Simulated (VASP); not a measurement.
A run of VASP 6.6.1 is set up as follows.

File INCAR:

```
  PREC = Accurate
  ENCUT = 400
  EDIFF = 1E-6
  ISMEAR = 0
  SIGMA = 0.02
  LREAL = F
  LASPH = T
  NELM = 60
  ALGO = Normal
  ISIF = 2
  LWAVE = F
  LCHARG = T
  GGA = PE
  LELF = T
  LVHAR = T
  LVACPOTAV = T
```

The input KPOINTS:

```
regular mesh
0
Gamma
  8 8 1
```

The input POSCAR:

```
Si9HO
1.0
    3.8400000000      0.0000000000      0.0000000000
   -1.9200000000      3.3255380000      0.0000000000
    0.0000000000      0.0000000000     43.8720000000
Si O H
18 2 2
Direct
    0.0153450000      0.9978890000      0.2043570000
    0.3502840000      0.6666390000      0.2221730000
    0.3458140000      0.6726310000      0.2759810000
    0.6800280000      0.3403170000      0.2940460000
    0.6715120000      0.3360720000      0.3479030000
    0.0041679000      0.0023446000      0.3660290000
    0.0016622000      0.0009629000      0.4197270000
    0.3346320000      0.6673750000      0.4375590000
    0.3338890000      0.6667930000      0.4911020000
    0.6671100000      0.3333000000      0.5088840000
    0.6670690000      0.3327760000      0.5624220000
    0.0004260000      0.9992160000      0.5802500000
    0.0011408000      0.9980900000      0.6339610000
    0.3345990000      0.6643960000      0.6521040000
    0.3373220000      0.6609290000      0.7059480000
    0.6708570000      0.3283720000      0.7240210000
    0.6849300000      0.3361410000      0.7778880000
    0.0187820000      0.0050789000      0.7956980000
    0.9972790000      0.0320620000      0.8339370000
    0.9658260000      0.9669080000      0.1660770000
    0.2037710000      0.0071173000      0.8450750000
    0.2123760000      0.0447310000      0.1548570000
```

Potentials or basis: VASP PAW PBE potentials, release 64 (Si, O, H).

The run is started by

```sh
$ cat potpaw_PBE.64/Si/POTCAR potpaw_PBE.64/O/POTCAR potpaw_PBE.64/H/POTCAR > POTCAR
$ mpirun -np 1 vasp_std > vasp.out
```

(1) Predict the largest force.

(2) Predict the band gap on the k mesh.

## Answers

(1) 0.177 eV/Å.

(2) 0.64 eV, indirect (least direct gap 1.39 eV).

The VASP run behind this needed 17 min of wall time on one MPI rank of Intel Xeon 6975P-C (Granite Rapids). The host was shared, so the time is rough.
